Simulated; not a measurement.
All numbers below come from DFT PBE, scalar-relativistic, plane waves, PAW. All cells share a 420 eV cutoff and Γ-centred k meshes spaced at most about 0.3 Å⁻¹ (about 0.25 or finer for metals, 2π included). No spin polarisation.

Temperature and zero-point effects are left out.

Question: Order these relaxed structures of Zr6GeRu by energy, lowest first, with the energy over the lowest of them.
A.

```cif
data_structure
_symmetry_space_group_name_H-M 'R-3:H'
_symmetry_Int_Tables_number 148
_cell_length_a 7.9830
_cell_length_b 7.9830
_cell_length_c 8.9085
_cell_angle_alpha 90.000
_cell_angle_beta 90.000
_cell_angle_gamma 120.000
_cell_volume 491.66
loop_
_atom_site_label
_atom_site_type_symbol
_atom_site_symmetry_multiplicity
_atom_site_Wyckoff_symbol
_atom_site_fract_x
_atom_site_fract_y
_atom_site_fract_z
_atom_site_occupancy
Zr1 Zr 18 f 0.57513 0.89832 0.43465 1
Ge1 Ge 3 b 0.00000 0.00000 0.50000 1
Ru1 Ru 3 a 0.00000 0.00000 0.00000 1
```

B.

```cif
data_structure
_symmetry_space_group_name_H-M 'Fm-3m'
_symmetry_Int_Tables_number 225
_cell_length_a 8.6690
_cell_length_b 8.6690
_cell_length_c 8.6690
_cell_angle_alpha 90.000
_cell_angle_beta 90.000
_cell_angle_gamma 90.000
_cell_volume 651.48
loop_
_atom_site_label
_atom_site_type_symbol
_atom_site_symmetry_multiplicity
_atom_site_Wyckoff_symbol
_atom_site_fract_x
_atom_site_fract_y
_atom_site_fract_z
_atom_site_occupancy
Zr1 Zr 24 d 0.00000 0.75000 0.75000 1
Ge1 Ge 4 a 0.00000 0.00000 0.00000 1
Ru1 Ru 4 b 0.50000 0.00000 0.00000 1
```

Answer: A (0 meV/atom), B (69 meV/atom). Forms: A R-3; B Fm-3m. Counting Ru or Zr atoms around Ge (for each partner element, those within 1.25 times its shortest distance or 1.15 times the sum of covalent radii, where it is the nearest in units of that sum or under 1.3): A has Ge 12; B has Ge 12. Origin: A, invented, then shaken at random and relaxed again; B, invented. The lowest form computed isn't among them: it has space group P4/mmm (No. 123), 20.5 Å³/atom and lies 12 meV/atom below the best shown.

Cells relaxed within their symmetry can be saddle points. Some candidate types were left out of the draw beforehand, so a known form may be missing.
